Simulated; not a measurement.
**Two states of GdAgP**

```xyz
6
Lattice="2.0809 3.9137 0.0145 -2.1479 3.9524 -0.0655 0.1571 -0.0578 8.3070" Properties=species:S:1:pos:R:3 pbc="T T T"
Gd    2.0746    3.8703    8.0298
Gd    1.9584    3.9443    4.2569
P    -0.0326    2.5571    1.9023
P     0.1032    5.3772    6.0081
Ag    0.3288    2.5638    6.4305
Ag    0.2274    5.2462    2.0478
```

Method: PBE; PAW, plane waves to 420 eV, 5×5×2 (shifted by 0, 0.5, 0.5 steps) mesh, fermi-dirac occupations (width 0.1 eV), atoms fixed.

State A: Gd1 up, Gd2 down (collinear spin). State B: Gd1 up, Gd2 up (collinear spin).

Problem. Which state is lower, and how do they differ?

Solution. State B is lower by 8.4 meV an atom at zero smearing; in free energy at this smearing B lies -7.9 meV an atom from A. So small a gap isn't resolved on this mesh where a state is a metal.

```csv
state,free energy (meV/atom),largest moment in a small sphere (μB),net moment (μB/cell),gap on mesh (eV),pressure (GPa),largest force (eV/Å)
A,7.9,6.85,0.07,metal,-0.7,2.95
B,0.0,6.94,14.67,metal,-0.6,2.95
```

Origin: a cell with some sites substituted, so it need not be a known compound. Caveats: the k mesh is coarse if the cell is a metal; atoms or cell far from equilibrium; f shells without a U or exact exchange are poorly placed.

Timing: of two timed runs behind this (inputs of 6 atoms), the shorter needed 35 s of wall time and the longer 73 s, on one thread (processor not recorded). The program was a development build.
